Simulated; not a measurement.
Computed with DFT PBE, scalar-relativistic, plane waves, PAW. Each cell gets a short relaxation within its symmetry: 420 eV, a coarse mesh through Γ, smearing of 0.2 eV, at most 16 steps to 0.08 eV/Å and 0.8 GPa. No spin polarisation. Energies are free energies per atom, good to about 0.1 eV/atom between metallic cells, end volumes are rough, and groups of ends are read at 0.1 Å.

Two unrelaxed guesses for ZrSi7:

A.

```
Zr Si
1.0
    -3.02712    3.02712    3.79446
     3.02712   -3.02712    3.79446
     3.02712    3.02712   -3.79446
Zr Si
1 7
Direct
  0.25603 0.25603 0.00000
  0.21676 0.21676 0.51959
  0.69717 0.69717 0.48041
  0.21676 0.69717 0.00000
  0.69717 0.21676 0.00000
  0.76965 0.26965 0.50000
  0.26965 0.76965 0.50000
  0.75617 0.75617 0.00000
```

B.

```
Zr Si
1.0
     0.00000    4.17562    4.17562
     4.17562    0.00000    4.17562
     4.17562    4.17562    0.00000
Zr Si
1 7
Direct
  0.25000 0.25000 0.25000
  0.68150 0.31850 0.31850
  0.31850 0.68150 0.68150
  0.31850 0.68150 0.31850
  0.68150 0.31850 0.68150
  0.31850 0.31850 0.68150
  0.68150 0.68150 0.31850
  0.75000 0.75000 0.75000
```

Question: Which is lower as given, and which after relaxing?

Answer: As given, A is lower by 0.82 eV/atom. Relaxed, both reach the same group and a like arrangement, but the cells still differ (a = 5.588 Å, c = 7.852 Å against a = 7.908 Å), so on their coarse meshes (4×4×4 and 4×4×4) they end as two strained forms of one type, 0.00 eV/atom apart, too close to order. A goes from I4mm at 17.4 Å³/atom to Fm-3m at 15.3 Å³/atom and gains 0.27 eV/atom. B goes from F-43m at 18.2 Å³/atom to Fm-3m at 15.5 Å³/atom and gains 1.09 eV/atom. The closest pair in A goes from Zr–Si at 2.56 Å to Si–Si at 2.78 Å. The closest pair in B goes from Si–Si at 2.14 Å to Zr–Si and Si–Si at 2.80 Å. At the end, in A: around Zr lie 12 Si at 2.79 Å; Si on a site of symmetry 2/m has 10 Si at 2.79 Å and 2 Zr at 2.79 Å; around Si on a site of symmetry mmm lie 10 Si at 2.79 Å and 2 Zr at 2.79 Å; 1 more site not described.

Of two of the runs behind this (PBE cell relaxation; inputs of 8 atoms), the shorter needed 9.6 s of wall time and the longer 14 s, on one thread of AMD EPYC 9R45 (Zen 5). Launch command: `dft run input.yaml --threads 1 --pin off --max-ram 2560MiB --backend cpu --events-out ev --progress --plain --runs-dir out`. The hosts were shared, and the program was a development build.
